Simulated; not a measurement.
This input for rocksalt-structured ScBi was spoiled on purpose:

```yaml
crystal:
  lattice:
    - [0.0, 3.0149265867, 3.0149265867]
    - [3.0149265867, 0.0, 3.0149265867]
    - [3.0149265867, 3.0149265867, 0.0]
  atoms:
    - { symbol: Sc, position: [0.5, 0.5, 0.5] }
    - { symbol: Bi, position: [0.0, 0.0, 0.0] }
basis:
  ecutwfc: "520 ev"
  ecutrho_ratio: 4
kpoints:
  mp_grid: { grid: [10, 10, 10] }
hamiltonian:
  xc: pbe
scf:
  occupations: { method: gaussian, width: 0.05 }
  max_iter: 60
output:
  forces: true
  stress: true
```

Launched as:
```sh
dft run input.yaml --threads 2 --pin off --max-ram 2662MiB --backend cpu --events-out ev --progress --plain --runs-dir out
```

**Question.** What is wrong with it?

**Answer.** A cutoff in the wrong unit. Against the sound input: basis.ecutwfc: 420 → "520 ev" (the cap on iterations is only a precaution).

What the program printed:

```
Error: YAML parse error: error: line 10 column 12: unknown unit factor `ev` — a unit is read by its exact case: `eV` is a unit here, `ev` is not
  --> <input>:10:12
   |
```

The input was refused before any iteration. Run time: 0.02 s on 2 threads of Arm Neoverse V1, on a shared host, peak memory 0.021 GiB. The run before the change (PBE, 420 eV, 10×10×10 mesh) gave:

| run | P (GPa) | gap on the mesh (eV) | cell moment (μB) | largest force component (eV/Å) |
| --- | --- | --- | --- | --- |
| sound | 0.0 | metal | – | 0.000 |

The cell came from substitution into a structure type; no database entry of this phase was matched, which doesn't show that none exists.
